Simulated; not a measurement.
## Property card for GaSn₃Te₃N

The calculation used DFT PBE, scalar-relativistic, plane waves, PAW.

Cutoff 420 eV; k points 8×8×4 on the computed 8-atom cell (Γ-centred); Gaussian smearing, width 0.10 eV; no spin polarisation.

The structure is relaxed at this level of theory with its symmetry kept, and needn't be the ground state of this composition.

```
Ga Sn Te N
1.0
     4.30950    0.00000    0.00000
     0.00000    4.30950    0.00000
     0.00000    0.00000   12.29185
Ga Sn Te N
1 3 3 1
Direct
  0.50000 0.50000 0.00000
  0.00000 0.00000 0.16799
  0.50000 0.50000 0.50000
  0.00000 0.00000 0.83201
  0.50000 0.50000 0.24310
  0.00000 0.00000 0.50000
  0.50000 0.50000 0.75690
  0.00000 0.00000 0.00000
```

```json
{"Space group": "P4/mmm (No. 123)", "Volume per atom": "192.6 bohr³", "Formation energy from the elements' standard states (uncorrected)": "+0.131 eV/atom", "Kohn–Sham band gap": "none (metal)", "Density of states at the Fermi level": "4.3 states/eV per cell", "Orbital (Löwdin) character within 0.5 eV of the Fermi level": "Te 5p 49 %, Sn 5s 16 %, Sn 5p 16 %, N 2p 7 %", "Bulk modulus": "35 GPa", "Its pressure derivative": "6.2", "Bader charge by site (e)": "Ga (1 in the cell) 0.50, Sn (2 in the cell) 0.91, Sn (1 in the cell) 0.63, Te (2 in the cell) -0.50, Te (1 in the cell) -0.55, N (1 in the cell) -1.40"}
```

Spin-orbit coupling is left out, which matters for the bands of heavy elements.

The cell was found from a structure generator's guess, not taken from experiment. Löwdin shares on free-atom orbitals overweight diffuse shells.

Wall time of the runs with 8 atoms in the input, where recorded: PBE cell relaxation (2 runs), 45 s to 4 min each; PBE single point, 4 min. They ran on one thread of Intel Xeon Platinum 8175M (Skylake/Cascade Lake). Launch command: `dft run input.yaml --threads 1 --pin off --max-ram 2560MiB --backend cpu --events-out ev --progress --plain --runs-dir out`. Each time covers all that its run computed. The hosts were shared, and the program was a development build.
